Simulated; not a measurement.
# TlB (P1): convergence with k mesh

Aim: find how far k mesh must go before the results for TlB settle, at PBE. This setting moves, with any that are tied to it; all else stays.

Everything below comes from runs of the program. Logs are shortened: lines on timing, memory, paths and dates and some standing lists are left out, and cuts for length are marked.

## Step 1: The cell of the first run

The typed cell holds 2 atoms: a = 4.119 Å, b = 4.119 Å, c = 4.119 Å, α = 60.00°, β = 60.00°, γ = 60.00°.

The cell was built by a generator and needn't be a form met in nature.

The cell isn't the ideal one: atoms moved at random, drawn with an rms of 0.05 Å.

## Step 2: With k mesh 3 × 3 × 3

input.yaml reads:

```yaml
crystal:
  lattice:
    - [0.0, 2.91228382, 2.91228382]
    - [2.91228382, 0.0, 2.91228382]
    - [2.91228382, 2.91228382, 0.0]
  atoms:
    - { symbol: Tl, position: [0.751848, 0.74676, 0.762995] }
    - { symbol: B, position: [-0.004936, 0.007198, -0.006956] }
hamiltonian:
  xc: pbe
  pseudopotentials: { kind: nc }
kpoints:
  mp_grid: { grid: [3, 3, 3] }
scf:
  occupations: { method: methfessel_paxton, width: 0.1 }
output:
  forces: true
  stress: true
  eigenvalues: true
```

Potentials or basis: NC.

Launch:

```
> dft run input.yaml --threads 2 --pin off --max-ram 5632MiB --backend cpu --events-out ev --progress --plain --runs-dir out
```

Run time: 2.5 s. Hardware: 2 threads of Arm Neoverse V2, shared host; peak memory 0.3 GiB.

Results:

| Property | Result |
| --- | --- |
| Free energy | -2073.2144 eV |
| Pressure | -7.4 GPa |
| Largest force | 0.110 eV/Å |
| Band gap on the k mesh | none (metal or under the smearing width) |

## Step 3: With k mesh 4 × 4 × 4

input.yaml, as its differences from that of step 2:

```diff
@@ -12,3 +12,3 @@
 kpoints:
-  mp_grid: { grid: [3, 3, 3] }
+  mp_grid: { grid: [4, 4, 4] }
 scf:
```

Potentials or basis: NC.

Launch:

```
> dft run input.yaml --threads 2 --pin off --max-ram 5632MiB --backend cpu --events-out ev --progress --plain --runs-dir out
```

Wall time 4 s (2 threads of Arm Neoverse V2, shared host); peak memory 0.32 GiB.

Results:

| Property | Result |
| --- | --- |
| Free energy | -2073.2768 eV |
| Pressure | -6.3 GPa |
| Largest force | 0.050 eV/Å |
| Band gap on the k mesh | none (metal or under the smearing width) |

## Step 4: With k mesh 5 × 5 × 5

input.yaml, as its differences from that of step 3:

```diff
@@ -12,3 +12,3 @@
 kpoints:
-  mp_grid: { grid: [4, 4, 4] }
+  mp_grid: { grid: [5, 5, 5] }
 scf:
```

Launch:

```
> dft run input.yaml --threads 2 --pin off --max-ram 5632MiB --backend cpu --events-out ev --progress --plain --runs-dir out
```

Run time: 8.2 s. Hardware: 2 threads of Arm Neoverse V2, shared host; peak memory 0.37 GiB.

What came out:

| Quantity | Value |
| --- | --- |
| Free energy | -2073.1345 eV |
| Pressure | -5.7 GPa |
| Largest force | 0.056 eV/Å |
| Band gap on the k mesh | none (metal or under the smearing width) |

## Step 5: With k mesh 6 × 6 × 6

input.yaml, as its differences from that of step 4:

```diff
@@ -12,3 +12,3 @@
 kpoints:
-  mp_grid: { grid: [5, 5, 5] }
+  mp_grid: { grid: [6, 6, 6] }
 scf:
```

Launch:

```
> dft run input.yaml --threads 2 --pin off --max-ram 5632MiB --backend cpu --events-out ev --progress --plain --runs-dir out
```

Wall time 16 s (2 threads of Arm Neoverse V2, shared host); peak memory 0.45 GiB.

What came out:

* Free energy: -2073.1174 eV
* Pressure: -5.5 GPa
* Largest force: 0.159 eV/Å
* Band gap on the k mesh: none (metal or under the smearing width)

## Step 6: With k mesh 7 × 7 × 7

input.yaml, as its differences from that of step 5:

```diff
@@ -12,3 +12,3 @@
 kpoints:
-  mp_grid: { grid: [6, 6, 6] }
+  mp_grid: { grid: [7, 7, 7] }
 scf:
```

Potentials or basis: NC.

Launch:

```
> dft run input.yaml --threads 2 --pin off --max-ram 5632MiB --backend cpu --events-out ev --progress --plain --runs-dir out
```

It took 18 s on 2 threads of Arm Neoverse V2, shared host; peak memory 0.53 GiB.

The run converged. Its results:

* Free energy: -2073.1161 eV
* Pressure: -6.3 GPa
* Largest force: 0.030 eV/Å
* Band gap on the k mesh: none (metal or under the smearing width)

## Step 7: With k mesh 9 × 9 × 9

input.yaml, as its differences from that of step 6:

```diff
@@ -12,3 +12,3 @@
 kpoints:
-  mp_grid: { grid: [7, 7, 7] }
+  mp_grid: { grid: [9, 9, 9] }
 scf:
```

Launch:

```
> dft run input.yaml --threads 2 --pin off --max-ram 5632MiB --backend cpu --events-out ev --progress --plain --runs-dir out
```

It took 52 s on 2 threads of Arm Neoverse V2, shared host; peak memory 0.85 GiB.

Results (log left out):

```yaml
Free_energy: -2073.1347 eV
Pressure: -6.2 GPa
Largest_force: 0.138 eV/Å
Band_gap_on_the_k_mesh: none (metal or under the smearing width)
```

## Step 8: With k mesh 11 × 11 × 11

input.yaml, as its differences from that of step 7:

```diff
@@ -12,3 +12,3 @@
 kpoints:
-  mp_grid: { grid: [9, 9, 9] }
+  mp_grid: { grid: [11, 11, 11] }
 scf:
```

Launch:

```
> dft run input.yaml --threads 2 --pin off --max-ram 5632MiB --backend cpu --events-out ev --progress --plain --runs-dir out
```

Wall time 97 s (2 threads of Arm Neoverse V2, shared host); peak memory 1.3 GiB.

It converged, with:

```
Free energy            : -2073.1314 eV
Pressure               : -6.0 GPa
Largest force          : 0.117 eV/Å
Band gap on the k mesh : none (metal or under the smearing width)
```

## Step 9: With k mesh 13 × 13 × 13

input.yaml, as its differences from that of step 8:

```diff
@@ -12,3 +12,3 @@
 kpoints:
-  mp_grid: { grid: [11, 11, 11] }
+  mp_grid: { grid: [13, 13, 13] }
 scf:
```

Potentials or basis: NC.

Launch:

```
> dft run input.yaml --threads 2 --pin off --max-ram 5632MiB --backend cpu --events-out ev --progress --plain --runs-dir out
```

What it wrote:

```text
Warning: RAYON_NUM_THREADS=2 ignored (pool sized by the plan → 2); use --threads N
Engine: dft, aarch64-unknown-linux-gnu
Pseudopotentials: kind: nc
Pseudopotential: Tl, nc, valence charge 13, recommended cutoff 820 eV (normal), Tl.nc.paw
Pseudopotential: B, nc, valence charge 3, recommended cutoff 1116 eV (normal), B.nc.paw
Functional definition: PBE
  parameter kappa = 0.804
  parameter beta = 0.06672455060314922
  exchange = pbe_x(kappa = kappa, mu = beta*pi^2/3)
  correlation = pbe_c(beta = beta)
Crystal: 2 atoms, lattice volume = 49.400 Å³
Basis set: ecut = 1116 eV, 4279 PW (Γ), exchange–correlation on 90×90×90 points (8 copies of the dense FFT grid, shifted against one another)
Bands: 12, of which v1, the nominal top of the filled ones, is band 8 counted from 1 (7 counted from 0)
Symmetry: 1 space group operations
Space group: P1 (ITA 1), of the structure as read, at distance tolerance 3.7e-5 Å
k-points: 1099 of 2197 (time reversal used)
Non-local potential: Tl, projectors of the file, l = 0: 3, l = 1: 3, l = 2: 2, l = 3: 1
Non-local potential: B, projectors of the file, l = 0: 2, l = 1: 2
Initial density: superposition of atomic densities (chi_scale 0.1, normalization cell, long waves kept (reshape's long-wave potential 0.00 eV rms))
Initial wavefunctions: pseudopotential atomic-orbital guess
Functional: x = pbe(κ = 0.804, μ = 0.2195149727645171), c = pbe(β = 0.06672455060314922)
SCF iter   1: F=—  HF=-2073.262824 eV  |F-HF|=—  |Δ(HF+E_count)|=         —  Δρ=2.37e-2  dr2=5.08e-1  ethr=3.10e-3  ⟨swp⟩=11.6  Hψ=147113  notcnv=0
preconditioner: auto → Kerker (q_TF=auto, 2.261 Å⁻¹)  [metal: Δε(μ)=0.001 eV  Ē_g=12.105 eV  σ=0.100 eV  W_gap=0.01  n_scr=14 (ndim 8)  ℏωp=21.1 eV  f_vac=0.000  D(μ)=1.66/eV (n_scr^D=14)]
SCF iter   2: F=—  HF=-2073.146847 eV  |F-HF|=—  |Δ(HF+E_count)|=   1.16e-1  S|Δr|=    0.00e0  Δρ=1.29e-2  dr2=1.38e-1  ethr=3.10e-3  ⟨swp⟩=3.5  Hψ=29393  notcnv=0  defer=82
SCF iter   3: F=—  HF=-2073.132612 eV  |F-HF|=—  |Δ(HF+E_count)|=   1.42e-2  S|Δr|=    0.00e0  Δρ=5.41e-3  dr2=1.10e-2  ethr=8.61e-4  ⟨swp⟩=5.7  Hψ=43515  notcnv=0  defer=176
SCF iter   4: F=—  HF=-2073.131235 eV  |F-HF|=—  |Δ(HF+E_count)|=   1.38e-3  S|Δr|=    0.00e0  Δρ=1.82e-3  dr2=1.72e-3  ethr=6.88e-5  ⟨swp⟩=3.8  Hψ=36822  notcnv=0  defer=174
SCF iter   5: F=—  HF=-2073.131590 eV  |F-HF|=—  |Δ(HF+E_count)|=   3.54e-4  S|Δr|=    0.00e0  Δρ=1.32e-3  dr2=8.27e-4  ethr=1.07e-5  ⟨swp⟩=3.3  Hψ=23776  notcnv=0  defer=174
SCF iter   6: F=—  HF=-2073.131477 eV  |F-HF|=—  |Δ(HF+E_count)|=   1.13e-4  S|Δr|=    0.00e0  Δρ=2.34e-4  dr2=2.41e-5  ethr=5.17e-6  ⟨swp⟩=3.8  Hψ=31989  notcnv=0  defer=175
SCF iter   7: F=—  HF=-2073.131441 eV  |F-HF|=—  |Δ(HF+E_count)|=   3.60e-5  S|Δr|=    0.00e0  Δρ=4.21e-5  dr2=8.77e-7  ethr=1.51e-7  ⟨swp⟩=4.1  Hψ=35722  notcnv=0  defer=175
SCF iter   8: F=-2073.131442 eV  HF=-2073.131442 eV  |F-HF|=6.57e-9  |Δ(HF+E_count)|=   7.56e-7  S|Δr|=    0.00e0  Δρ=1.10e-5  dr2=6.23e-8  ethr=6.25e-10  ⟨swp⟩=18.6  Hψ=138315  notcnv=0
SCF 1 converged in 8 iterations: F = -2073.131442 eV  dr2 = 6.23e-8
SCF converged after 8 iterations
Stability not checked: this state was not tested for a lower state beside it, because cold or Methfessel-Paxton smearing, or corrected tetrahedra, fill the levels in a way that the test cannot read (fill_not_monotonic; see scf.lower_state_search)
Free energy (F): -2073.131442 eV
Harris-Foulkes:  -2073.131442 eV  (|F-HF|=6.57e-9)
Internal energy: -2073.131445 eV  (E = F + TS)
E sigma→0 (E₀):  -2073.131443 eV
Entropy (-TS):   0.000003 eV (0.001 meV/atom)
Fermi energy:    5.938270 eV
Step filling:    the computed levels leave a gap of 0.0000 eV = 0.0 smearing widths at the electron count; against every level under it full and every level over it empty, smearing changes F+E_penalty+E_count by +0.053 meV and its σ→0 estimate by +0.052 meV
--- Per-component energies (eV) ---
  E_band       = -36.051386
  E_kinetic    = 920.637943
  E_local      = -1192.214671  (includes V_loc(G=0)·N_el)
  E_nonlocal   = -189.499166
  E_hartree    = 375.958153
  E_xc         = -902.056882
  E_vxc        = -326.885511  (∫ρ·V_xc dr)
  E_ewald      = -1085.956821
  E_smearing   = 0.000003  (= −TS)
  E_closure    = -0.000000  (closes the sum)
  Σ components = -2073.131442   (vs F -2073.131442, Δ=0.00e0)
--- Forces (eV/Å), atoms counted from 1 ---
  atom   1  Tl    -0.02264066    -0.08346353    -0.01426583
  atom   2  B      0.02263841     0.08345591     0.01426518
  max |Σ_I F_I| component: 7.62e-6 eV/Å
--- Stress (GPa, compression-positive) ---
       -6.168105      -0.012301       0.682000
       -0.012301      -6.125380       0.213555
        0.682000       0.213555      -6.176487
  P = ⅓ Tr σ = -6.1567 GPa (-61.567 kbar)
--- Band table (eV; the first three rows and the last of 1099) ---
  k-point 0: bands = ["-5.0685", "-5.0530", "-5.0236", "-4.8158", "-4.8143", "-3.3785", "7.8951", "7.9500", "8.0558", "8.1384", "11.9678", "12.0955"]
  k-point 1: bands = ["-5.0643", "-5.0522", "-5.0265", "-4.8159", "-4.8141", "-3.2997", "7.1569", "7.8218", "7.9571", "8.6553", "11.7915", "12.1815"]
  k-point 2: bands = ["-5.0707", "-5.0452", "-5.0227", "-4.8152", "-4.8124", "-3.0665", "6.0456", "7.6192", "7.7664", "8.8994", "11.7406", "12.3957"]
  k-point 1098: bands = ["-5.1664", "-4.9903", "-4.9748", "-4.7898", "-4.7732", "-0.9895", "1.6084", "6.3265", "6.9594", "9.0529", "12.5071", "12.9821"]
```

Run time: 2.6 min. Hardware: 2 threads of Arm Neoverse V2, shared host; peak memory 2 GiB.

What came out:

```yaml
Free_energy: -2073.1314 eV
Pressure: -6.2 GPa
Largest_force: 0.088 eV/Å
Band_gap_on_the_k_mesh: none (metal or under the smearing width)
```

## Step 10: Summary

| k mesh | energy less the tightest run, at zero smearing (meV/atom) | pressure (GPa) | largest force (eV/Å) | SCF cycles | CPU time (s) | peak memory (GiB) |
| --- | --- | --- | --- | --- | --- | --- |
| 3 × 3 × 3 | -40.91 | -7.45 | 0.110 | 8 | 4.7 | 0.3 |
| 4 × 4 × 4 | -72.00 | -6.26 | 0.050 | 8 | 7.9 | 0.32 |
| 5 × 5 × 5 | -1.53 | -5.67 | 0.056 | 9 | 16 | 0.37 |
| 6 × 6 × 6 | 6.82 | -5.45 | 0.159 | 8 | 31 | 0.45 |
| 7 × 7 × 7 | 7.81 | -6.34 | 0.030 | 8 | 37 | 0.53 |
| 9 × 9 × 9 | -1.70 | -6.16 | 0.138 | 8 | 100 | 0.85 |
| 11 × 11 × 11 | 0.09 | -6.01 | 0.117 | 8 | 190 | 1.3 |
| 13 × 13 × 13 | 0.00 | -6.16 | 0.088 | 8 | 320 | 2 |

Against the tightest run, the energy stays within 1 meV/atom from 11 × 11 × 11 on. Not settled before the last step: the pressure (to 0.1 GPa), the largest force (to 0.005 eV/Å). Meshes of other sizes hit other points, so gaps and Fermi surfaces needn't settle smoothly. The tightest run that finished is the yardstick and may itself not be fully converged.
